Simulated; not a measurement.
Kick test of a cell of LaY3O6

It was reached by relaxing an invented guess, and it needn't be the stable form of this composition.

Method: DFT PBE, scalar-relativistic, plane waves, PAW. Cutoff 420 eV; k points 6×6×2 on the computed 10-atom cell (Γ-centred); Gaussian smearing, width 0.02 eV; no spin polarisation.

The cell below (10 atoms, space group P3m1 (No. 156)) is relaxed within its symmetry.

```yaml
crystal:
  lattice:
    - [3.74349, 0.00000, 0.00000]
    - [-1.87174, 3.24195, 0.00000]
    - [0.00000, 0.00000, 11.93953]
  atoms:
    - { symbol: La, position: [0.66667, 0.33333, 0.38047] }
    - { symbol: Y, position: [0.66667, 0.33333, 0.87810] }
    - { symbol: Y, position: [0.33333, 0.66667, 0.12017] }
    - { symbol: Y, position: [0.33333, 0.66667, 0.63648] }
    - { symbol: O, position: [0.66667, 0.33333, 0.16411] }
    - { symbol: O, position: [0.66667, 0.33333, 0.68111] }
    - { symbol: O, position: [0.33333, 0.66667, 0.31298] }
    - { symbol: O, position: [0.33333, 0.66667, 0.82557] }
    - { symbol: O, position: [0.00000, 0.00000, 0.99326] }
    - { symbol: O, position: [0.00000, 0.00000, 0.50775] }
```

For the test it was strained at random (σ = 1.5 % a component), the atoms were moved at random (σ = 0.15 Å), and all was relaxed again on a coarse 6×6×1 mesh (in the run’s order of axes) with 0.10 eV smearing, with no symmetry imposed.

Question: Does it come back?

Answer: It returns, within 1 meV/atom of the unmoved cell on that mesh and with the same symmetry when read at 0.1 Å (P1 at 0.01 Å, so small strains and shifts remain). No instability shows in this cell; modes of other wave vectors, which need another repeat, aren't tested.

Wall times with 10 atoms in the input, where recorded: PBE single point, 1.4 s; PBE cell relaxation (2 runs), 18 to 39 s each. They ran on 4 threads of Arm Neoverse V2. Launch command: `dft run input.yaml --threads 4 --pin off --max-ram 8192MiB --backend cpu --events-out ev --progress --plain --runs-dir out`. This isn't a like-for-like benchmark. The hosts were shared, and the program was a development build.
